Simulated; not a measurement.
# Prototype screening

All numbers below come from DFT r2SCAN, scalar-relativistic, plane waves, PAW. All cells share a 500 eV cutoff and Γ-centred k meshes spaced at most 0.3 Å⁻¹ (0.19 for metals, 2π included).

Each formula was placed on the sites of the named type and relaxed at zero pressure without lowering the symmetry. Magnetic atoms first started from parallel moments, and a dash marks a run without spin. The smearing is 0.1 eV for metals and 0.01 to 0.02 eV otherwise. Formation energies are uncorrected and refer to the elements' standard structures at the same level.

The k mesh leaves about 4 meV/atom of noise in metals. Spin–orbit coupling is left out.

```
formula started on type final group a or a / b (Å) c (Å) V (Å³/atom) E over elements (eV/atom) gap on mesh (eV) net m (μB/atom)
  AlAs3               ReO3        Pm-3m            4.83   4.83         28.2                       0.79              0.00                -
   KHf3        BiF3 (D0_3) Fm-3m            7.37   7.37         25.1                       1.22              0.00                -
  AlAs3                A15        Pm-3n            5.28   5.28         18.4                       0.55              0.00                -
   RuS3       Cu3Au (L1_2) Pm-3m            3.90   3.90         14.9                       1.14              0.00             0.00
   HfMo caesium chloride Pm-3m               ?      ?            ?                       0.06              0.00                -
  ZnAs2   cadmium chloride R-3m            3.62  15.15         19.2                       0.22              0.00                -
   FeMo rock salt Fm-3m            4.81   4.81         13.9                       1.11              0.00                -
   In2B  cubic Laves (C15) Fd-3m            8.31   8.31         23.9                       1.57              0.00                -
  GaGe3        BiF3 (D0_3) Fm-3m            6.70   6.70         18.8                          ?              0.00                -
```

(1) Cell and volume of HfMo on the caesium chloride type?

(2) E over elements (eV/atom) of GaGe3 on the BiF3 (D0_3) type?

Answers

(1) a = 3.31 Å, c = 3.31 Å, V = 18.1 Å³/atom

(2) 0.48

Cost: 9 runs of about 24 core-minutes in all, on Intel Xeon Platinum 8259CL (Skylake/Cascade Lake), Arm Neoverse V1, Arm Neoverse V2 and other processors (shared hosts).